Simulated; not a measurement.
# TiSe2 (CdI2 type): a single-point run

The task is a single-point run on TiSe2 (CdI2 type). The structure is shown as the input types it.

Computed with an electronic-structure code (DFT PBE, spin-orbit coupling, plane waves, PAW, unless a step's input says otherwise).

1 further run of the same task is left out (set aside as unsound or not needed). Runs told in other sessions of the task aren't counted.

### 1 The system as given

Symmetry: P-3m1, No. 164, trigonal system. The conventional cell has a = 1.875 Å, b = 1.875 Å, c = 3.530 Å, α = 90.00°, β = 90.00°, γ = 120.00°. Ti (site symmetry -3m) has 12 Se at 1.36 to 2.31 Å and 6 Ti at 1.87 Å in its first shell of neighbours. Se (site symmetry 3m) has 6 Ti at 1.36 to 2.31 Å and 12 Se at 1.87 to 2.18 Å in its first shell of neighbours.

Coordinates:

```cif
data_structure
_symmetry_space_group_name_H-M 'P-3m1'
_symmetry_Int_Tables_number 164
_cell_length_a 1.8749
_cell_length_b 1.8749
_cell_length_c 3.5297
_cell_angle_alpha 90.000
_cell_angle_beta 90.000
_cell_angle_gamma 120.000
_cell_volume 10.75
loop_
_atom_site_label
_atom_site_type_symbol
_atom_site_symmetry_multiplicity
_atom_site_Wyckoff_symbol
_atom_site_fract_x
_atom_site_fract_y
_atom_site_fract_z
_atom_site_occupancy
Ti1 Ti 1 a 0.00000 0.00000 0.00000 1
Se1 Se 2 d 0.33333 0.66667 0.23186 1
```

### 2 The calculation

Input file input.yaml:

```yaml
crystal:
  lattice:
    - [1.87494611, 0.0, 0.0]
    - [-0.93747306, 1.62375096, 0.0]
    - [0.0, 0.0, 3.52972238]
  atoms:
    - { symbol: Ti, position: [0.0, 0.0, 0.0] }
    - { symbol: Se, position: [0.3333333333333, 0.6666666666667, 0.2318608152] }
    - { symbol: Se, position: [0.6666666666667, 0.3333333333333, 0.7681391848] }
basis:
  ecutwfc: 420
  ecutrho_ratio: 4
kpoints:
  mp_grid: { grid: [12, 12, 6] }
hamiltonian:
  xc: pbe
scf:
  occupations: { method: gaussian, width: 0.05 }
  max_iter: 50
output:
  forces: true
  stress: true
magnetization:
  noncollinear: true
  spin_orbit: true
```

Run with:

```console
dft run input.yaml --threads 4 --pin off --max-ram 7168MiB --backend cpu --events-out ev --progress --plain --runs-dir out
```

**Question.** How will this run end, and is anything wrong with its input?

The run converged and reported no error. It gives a pressure of 5653 GPa and a largest force of 170.3 eV/Å, which is large; a structure far from rest gives such values too, whatever the setting.

The structure is shrunk by the factor 0.529 between bohr and ångström. The shortest distance in the input is 1.36 Å, between atoms 1 (Ti) and 2 (Se).

The cure: give the lengths in the unit that the input reads.

Time and hardware: of two timed runs behind this (inputs of 3 atoms), the shorter took 11 s of wall time and the longer 2.1 min, on 4 threads of AMD EPYC 7R43 (Zen 3). The hosts were shared, so the times are rough. The program was a development build.
